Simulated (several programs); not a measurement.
# What each method gives for BSe (GaSe-type monolayer)

BSe as a GaSe-type monolayer, relaxed with r2SCAN in the unnamed code, was computed with several methods. In-plane lattice: a = 3.243 Å, b = 3.243 Å, γ = 120.0°; thickness between the outer nuclei 3.58 Å. Around B lie 1 B at 1.71 Å and 3 Se at 2.09 Å; around Se lie 3 B at 2.09 Å. The cell comes from a prototype generator: it can be a known phase or a hypothetical one. Spin polarisation is off.

```
CELL_PARAMETERS angstrom
3.24309 0.00000 0.00000
-1.62154 2.80859 0.00000
0.00000 0.00000 30.51009
ATOMIC_POSITIONS crystal
B 0.33333 0.66667 0.38857
B 0.33333 0.66667 0.33250
Se 0.66667 0.33333 0.41924
Se 0.66667 0.33333 0.30183
```
Periodic in the plane only; c spans the vacuum.

Gaps and times are for a single point on this cell. Times are rough, from shared hosts (AMD EPYC 7R13 Processor; Arm Neoverse V1; NVIDIA H100 80GB HBM3), and each method has its own mesh and cell size. PM6 (MOPAC), PM7 (MOPAC), GFN1-xTB (tblite), GFN2-xTB (tblite) treat a cluster of cells at its zone centre, which samples few k points: where these miss a band edge, the gap comes out too large for that reason alone. Gaps from k meshes are read at a limited set of points (mesh, symmetry points, PBE's band edges), so each method's own least gap may be somewhat smaller. xTB and the PM methods were fitted mostly to molecules, and can miss a solid's gap by electronvolts. Minimal bases can be far off for gaps. Times of the plane-wave ladder aren't listed, since it ran on unlike processors and cards. GLLB-SC's gap includes the derivative discontinuity. d marks a direct gap, i an indirect one (no mark: not told apart).

```
                              method              kind  gap (eV)  atoms computed  processor time
                         PM7 (MOPAC)    semi-empirical      5.12         cluster               –
                   GFN1-xTB (tblite)     tight binding      2.85         cluster               –
                   GFN2-xTB (tblite)     tight binding      2.78         cluster               –
                         PM6 (MOPAC)    semi-empirical      3.70         cluster               –
light PBE (260 eV and a coarse mesh)  light plane-wave    2.67 i               4           4.6 s
                             PBE+SOC         semilocal    2.52 i               4               –
              PBE/single zeta (GPAW)       small basis    3.13 i               4               –
                                 LDA         semilocal    2.58 i               4               –
                                 PBE         semilocal    2.66 i               4               –
                                PBE0            hybrid    4.18 i               4               –
                        Hartree-Fock    exact exchange    8.70 d               4               –
                             LC-ωPBE            hybrid    8.13 i               4               –
                               HSE06            hybrid    3.48 i               4               –
                           HSE06+SOC            hybrid    3.33 i               4               –
                              r2SCAN         semilocal    2.99 i               4               –
                      GLLB-SC (GPAW)   model potential      3.82               4               –
```

Against HSE06 (3.48 eV) and with closed or daggered gaps left aside, the nearest gap at the points sampled is that of HSE06+SOC (-0.15 eV) and the farthest that of Hartree-Fock (+5.22 eV). HSE06 is only a yardstick of convenience, and nearness to it can be luck.

Only the rows marked +SOC include spin-orbit coupling.
